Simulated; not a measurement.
Zn started on a Ga site next to a N vacancy in wurtzite GaN, 95 atoms, charge −1

All numbers come from an electronic-structure code (PAW, plane waves, no spin–orbit coupling) at the single k point (¼, ¼, ¼) without its symmetry partners. The atoms were relaxed with PBEsol in a fixed cell; other functionals are single points on those atoms unless said otherwise. The valence top and gap of the host come from its small cell on a dense mesh, with the band extrema sought between the mesh points, lined up by the mean potential, PBEsol gap 1.87 eV, HSE06 gap 3.19 eV, r²SCAN gap 2.35 eV. The charge correction uses an assumed dielectric constant of 9.5.

Cell: a = 9.548 Å, b = 11.025 Å, c = 10.371 Å, α = 90.00°, β = 90.00°, γ = 90.00°.

Nearest atoms after relaxation, from the placed atom (for vacancies from the middle of the vacant sites): N at 1.98 Å, N at 1.98 Å, N at 1.99 Å, Ga at 3.07 Å, Ga at 3.07 Å, Ga at 3.13 Å, Ga at 3.15 Å, Ga at 3.15 Å.

Chemical potentials μ are those of reference phases of the elements at zero temperature by the same functional (the usual solids, diamond for C, grey Sn, and the molecules H2, N2, O2, F2, Cl2, Br2 and S8).

| functional | E(defect) − E(host) − Σ nμ + q·E_VBM (eV) | monopole (eV) | alignment (eV) | formation energy at E_F = VBM (eV) | moment (μB) | wall time, shared host |
| --- | --- | --- | --- | --- | --- | --- |
| PBEsol | 5.82 | 0.21 | 0.06 | 6.09 | 1.0 | 16 s on NVIDIA H100 (relaxation) |

Task: Estimate the formation energy and moment that HSE06 gives on these atoms.

Result: 7.07 eV at E_F = VBM (6.79 eV before the monopole term 0.21 eV and the alignment 0.07 eV), moment 1.0 μB. r²SCAN gives 6.57 eV.

HSE06 one-electron levels near the gap (the ten most localised at most), from the host's valence top, not corrected for the charge's images:

```
level (eV)  spin  filling  atoms sharing it  element of the atom with most weight
     -0.18    up     1.00              42.3                                spread
     -0.17  down     1.00              40.0                                spread
     -0.14    up     1.00              29.0                                spread
      0.13  down     1.00              15.9                                    Ga
      2.92    up     1.00              10.5                                    Ga
```

r²SCAN one-electron levels near the gap (the ten most localised at most), from the host's valence top, not corrected for the charge's images:

```tsv
level (eV)	spin	filling	atoms sharing it	element of the atom with most weight
-0.29	down	1.00	53.4	spread
-0.24	up	1.00	27.8	Ga
-0.14	up	1.00	35.2	spread
-0.14	down	1.00	37.5	spread
-0.09	down	1.00	23.1	Ga
2.50	up	1.00	11.4	Ga
```

The charge may sit partly in a band of the host, at the cell's one k point and not at the band edge; then the formation energy is too high and the charge correction doesn't apply as it stands.

All elements are taken at their own reference at once; growth conditions shift these energies, within the limits that competing phases set.

One k point and a cell of this size can leave errors of several tenths of an eV in such numbers.

The moment of 1.0 μB fits simple electron counting. A nitrogen vacancy brings three electrons in gallium dangling bonds, substitutional zinc takes up one of them, and the added charge restores an odd count. Two electrons can then pair in the low, bonding-like vacancy combination, while the third must enter a higher state of gallium character.

This third electron probably explains much of the rise in formation energy from 6.09 eV in PBEsol through 6.57 eV in r²SCAN to 7.07 eV in HSE06. Its cost is counted from the valence top, so it grows as the gap widens, though differences in the elemental reference energies may also contribute. HSE06 puts the occupied upper level at 2.92 eV, just inside the gap, whereas r²SCAN puts it at 2.50 eV, above the conduction edge. The spin therefore doesn't establish a deep, vacancy-bound electron; a shallow or conduction-like state remains possible. Without the neutral and positive charge states, the complex can't be assigned a donor or acceptor transition level.
